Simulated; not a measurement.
## Al2Ga3Sb5 (R3m) at 3 levels of theory

One geometry, relaxed with PBE; plane waves with PAW potentials, scalar-relativistic. No spin polarisation. Gaps are the least over mesh and band path; pressure is positive in compression.

```cif
data_structure
_symmetry_space_group_name_H-M 'P 1'
_symmetry_Int_Tables_number 1
_cell_length_a 18.1253
_cell_length_b 18.1253
_cell_length_c 18.1253
_cell_angle_alpha 13.938
_cell_angle_beta 13.938
_cell_angle_gamma 13.938
_cell_volume 300.67
loop_
_atom_site_label
_atom_site_type_symbol
_atom_site_fract_x
_atom_site_fract_y
_atom_site_fract_z
_atom_site_occupancy
Al1 Al 0.00009 0.00009 0.00009 1
Al2 Al 0.20006 0.20006 0.20006 1
Ga1 Ga 0.40008 0.40008 0.40008 1
Ga2 Ga 0.79991 0.79991 0.79991 1
Ga3 Ga 0.59997 0.59997 0.59997 1
Sb1 Sb 0.35001 0.35001 0.35001 1
Sb2 Sb 0.75000 0.75000 0.75000 1
Sb3 Sb 0.14994 0.14994 0.14994 1
Sb4 Sb 0.54996 0.54996 0.54996 1
Sb5 Sb 0.94998 0.94998 0.94998 1
```

```csv
level,cutoff (eV),k mesh,gap (eV),pressure (GPa)
PBE,420,12×12×12,0.10,0.0
r2SCAN,500,12×12×12,0.46,-1.6
PBEsol,420,12×12×12,0.06,-2.0
```

Spin-orbit coupling matters for the bands of heavy elements and is left out.

It was reached by relaxing an invented guess, and it needn't be the stable form of this composition.

Wall-clock times with 10 atoms in the input, where recorded: PBE cell relaxation, 6.1 min; PBEsol single point, 6.2 min; PBE single point, 7.1 min; r2SCAN single point, 11 min. They ran on 4 threads of Intel Xeon Platinum 8488C (Sapphire Rapids). This isn't a like-for-like benchmark. The hosts were shared with other jobs. The program was a development build.
